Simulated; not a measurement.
The elements of this relaxed trial crystal are hidden behind letters.

```
lattice vectors (Å)
   3.3562    0.0000    0.0000
  -1.6781    2.9065    0.0000
   0.0000    0.0000   15.1365
fractional positions
X 0.0000 0.0000 0.0000
X 0.3333 0.6667 0.1853
X 0.6667 0.3333 0.8147
X 0.0000 0.0000 0.5000
X 0.6667 0.3333 0.3426
X 0.3333 0.6667 0.6574
Z 0.6667 0.3333 0.0920
Z 0.3333 0.6667 0.9080
```

Computed with DFT PBE, scalar-relativistic, plane waves, PAW. Cutoff 420 eV, Γ-centred 12×12×2 mesh (8-atom cell), Gaussian smearing of 0.10 eV, no spin polarisation.

| Item | Value |
| --- | --- |
| Space group | P-3m1 (No. 164) |
| Conventional cell | a = 3.356 Å, c = 15.136 Å |
| Volume per atom | 18.46 Å³ |
| Density | 7.95 g/cm³ |
| Energy over the elements | −0.46 eV/atom |
| Gap on the 12×12×2 mesh of the 8-atom cell | 0 eV (a metal) |

Energies are uncorrected and count from the elements' standard states at the same level.

Q: X is a d-block element of period 5 and Z is a p-block element of period 2. Which elements are they?

A: X = Cd, Z = O, so the formula is Cd3O. Density times volume gives a mean mass of 7.95 × 18.46/1.6605 = 88.4 u per atom, and this set has 88.3 u. Among the elements that the hints allow, noble gases aside, only these give it. Cd on a site of symmetry -3m has 6 O at 2.39 Å and 12 Cd at 3.36–3.41 Å; around Cd on a site of symmetry 3m lie 3 O at 2.40 Å, 3 Cd at 3.07 Å and 9 Cd at 3.36–3.41 Å; O has 6 Cd at 2.39–2.40 Å, 9 O at 3.36–3.39 Å and 1 Cd at 3.79 Å; 2 more sites not described.

A later test with randomly moved atoms came back to the same energy, though modes that don't fit the test's cell weren't probed.

Wall-clock times with 8 atoms in the input, where recorded: PBE single point (2 runs), 6.9 to 7 s each; PBE cell relaxation (2 runs), 23 to 47 s each. They ran on one thread of AMD EPYC 9R45 (Zen 5). Launch command: `dft run input.yaml --threads 1 --pin off --max-ram 2560MiB --backend cpu --events-out ev --progress --plain --runs-dir out`. Each time covers all that its run computed. The hosts were shared with other jobs. The program was a development build.
